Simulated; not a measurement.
All numbers below come from an electronic-structure code, DFT PBE, scalar-relativistic, plane waves, PAW. Settings: cutoff 420 eV, Γ-centred meshes spaced at most about 0.3 Å⁻¹, and about 0.25 Å⁻¹ or finer for metals (2π included), Gaussian smearing. No spin polarisation in the final relaxations.

These are static total energies at zero pressure.

Two forms of YAl₂F were relaxed alike.

1. Space group Amm2 (No. 38), orthorhombic, a = 4.484 Å, b = 6.347 Å, c = 7.206 Å. Y has 1 F at 2.15 Å and 5 Al at 3.06–3.25 Å; Al on its first site is surrounded by 2 Al at 2.52 Å and 2 Y at 3.06 Å; Al on its second site is surrounded by 1 F at 1.81 Å, 2 Al at 2.52 Å and 3 Y at 3.19–3.25 Å; F has 1 Al at 1.81 Å and 1 Y at 2.15 Å.

2. Space group Cmcm (No. 63), orthorhombic, a = 8.113 Å, b = 10.024 Å, c = 4.334 Å. Around Y lie 2 F at 2.25 Å, 1 F at 2.44 Å, 2 Al at 3.05 Å, 6 Al at 3.54–3.56 Å and 2 Y at 3.74 Å; Al has 3 Al at 2.63–2.68 Å, 1 F at 2.72 Å and 1 Y at 3.05 Å; around F lie 2 Y at 2.25 Å, 1 Y at 2.44 Å, 2 Al at 2.72 Å and 2 F at 2.84 Å.

Question: Which would you expect to be lower, and how large is the difference?

Answer: Cell 2 is lower, by 217 meV/atom. Cell 1 has space group Amm2 (No. 38), 25.6 Å³/atom and no gap on its mesh; cell 2 has space group Cmcm (No. 63), 22.0 Å³/atom and no gap. Counting Al or Y atoms around F (for each partner element, those within 1.25 times its shortest distance or 1.15 times the sum of covalent radii, where it is the nearest in units of that sum or under 1.3; a plus sign parts groups by distance over the sum of covalent radii), cell 1 has F 1+1 and cell 2 has F 3. The denser one is the lower, and pressure would at first widen the difference. Both come from invented guesses. A third cell relaxed alike, in Ima2, lies 263 meV/atom below the lower of the two; the Cmcm cell fell into it when its atoms were moved at random.

Cells relaxed within their symmetry can be saddle points.

Timing: 3 of the runs behind this (PBE cell relaxation; inputs of 4 to 8 atoms) took 2.7 to 9.2 min of wall time each, on one thread of Arm Neoverse V1. Launch command: `dft run input.yaml --threads 1 --pin off --max-ram 2560MiB --backend cpu --events-out ev --progress --plain --runs-dir out`. The hosts were shared, and the program was a development build.
